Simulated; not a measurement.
**Notes on Mg3Sb2**

```
Mg Sb
1.0
     6.51298    0.00000    0.00000
     0.00000    6.51298    0.00000
     0.00000    0.00000    6.51298
Mg Sb
6 4
Direct
  0.00000 0.50000 0.50000
  0.00000 0.50000 0.00000
  0.50000 0.00000 0.50000
  0.00000 0.00000 0.50000
  0.50000 0.00000 0.00000
  0.50000 0.50000 0.00000
  0.25000 0.25000 0.25000
  0.25000 0.75000 0.75000
  0.75000 0.75000 0.25000
  0.75000 0.25000 0.75000
```

Single point with PBE0, no spin polarisation. Cutoff 420 eV, PAW datasets, 4×4×4 Γ-centred k mesh, gaussian filling (width 0.0382 eV).

Q: Is the cell too large or too small?

A: The pressure is 2.2 GPa (compression positive), so with the atoms held at these fractions the cell would first expand.

Q: Describe some of the short contacts.

A: Mg–Sb at 2.82 Å: least valence density 0.17 e/Å³ and ELF 0.09 there, a closed-shell (ionic or weak) contact. Mg–Mg at 3.26 Å: least valence density 0.09 e/Å³ and ELF 0.27 there. These are pseudo-fields; inside the PAW spheres they differ from the all-electron ones.

Q: What is the formation energy?

A: -0.38 eV an atom against the elements' usual phases (free molecules for gases, crystals otherwise, with no correction for O₂ or N₂), so it is bound against them; other compounds may still compete. Relaxing would lower it.

Q: What is the band gap?

A: The gap is 1.64 eV, indirect (the least direct gap found is 1.67 eV).

Origin: a known structure type with other elements, at an estimated volume, so it need not be a known compound. Caveats: no spin-orbit coupling, which can shift this gap by tenths of an eV; the exchange threshold is loose for a stress; the SCF threshold is loose for a stress.

Time and hardware: the run behind this (10 atoms in its input) took 3.4 min of wall time on 2 threads of Intel Xeon Platinum 8488C (Sapphire Rapids), with a peak memory of 4.9 GiB. Command: `dft run input.yaml --threads 2 --pin off --max-ram 5632MiB --backend cpu --events-out ev --progress --plain --runs-dir out`. The host was shared with other jobs. The program was a development build.
